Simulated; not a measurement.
# FeP (rocksalt type): the cost of one run

Method: DFT, r2SCAN, all-electron LAPW, scalar-relativistic.

### 1 The structure to begin with

Symmetry: Fm-3m, No. 225, cubic system. The conventional cell has a = 4.590 Å, b = 4.590 Å, c = 4.590 Å, α = 90.00°, β = 90.00°, γ = 90.00°. Around Fe (site symmetry m-3m) lie 6 P at 2.30 Å. P (site symmetry m-3m) is surrounded by 6 Fe at 2.30 Å.

Coordinates:

```cif
data_structure
_symmetry_space_group_name_H-M 'P 1'
_symmetry_Int_Tables_number 1
_cell_length_a 3.2456
_cell_length_b 3.2456
_cell_length_c 3.2456
_cell_angle_alpha 60.000
_cell_angle_beta 60.000
_cell_angle_gamma 60.000
_cell_volume 24.18
loop_
_atom_site_label
_atom_site_type_symbol
_atom_site_fract_x
_atom_site_fract_y
_atom_site_fract_z
_atom_site_occupancy
Fe1 Fe 0.00000 0.00000 0.00000 1
P1 P 0.50000 0.50000 0.50000 1
```

Atoms are numbered in the order of the input: Fe1, P2.

### 2 Rocksalt at the PAW cell, LAPW

input.yaml reads:

```yaml
crystal:
  lattice:
    - [0.0, 2.2950146496, 2.2950146496]
    - [2.2950146496, 0.0, 2.2950146496]
    - [2.2950146496, 2.2950146496, 0.0]
  atoms:
    - { symbol: Fe, position: [0.0, 0.0, 0.0], spin: 2.5 }
    - { symbol: P, position: [0.5, 0.5, 0.5] }
magnetization:
  spin_polarized: true
kpoints:
  mp_grid: { grid: [16, 16, 16] }
scf:
  occupations: { method: fermi_dirac, width: 0.05 }
hamiltonian:
  xc: r2scan
  pseudopotentials: { kind: all_electron, lapw: { basis_error: 0.0005 } }
output:
  forces: true
  stress: true
  eigenvalues: true
  populations: true
```

On the command line:

```bash
> dft run input.yaml --threads 2 --pin off --max-ram 7168MiB --backend cpu --events-out ev --progress --plain --runs-dir out
```

**Question.** How long does this run take on 2 threads of Arm Neoverse V1, shared host, and how much memory does it need?

About 2.6 min, with a peak of 2.6 GiB.
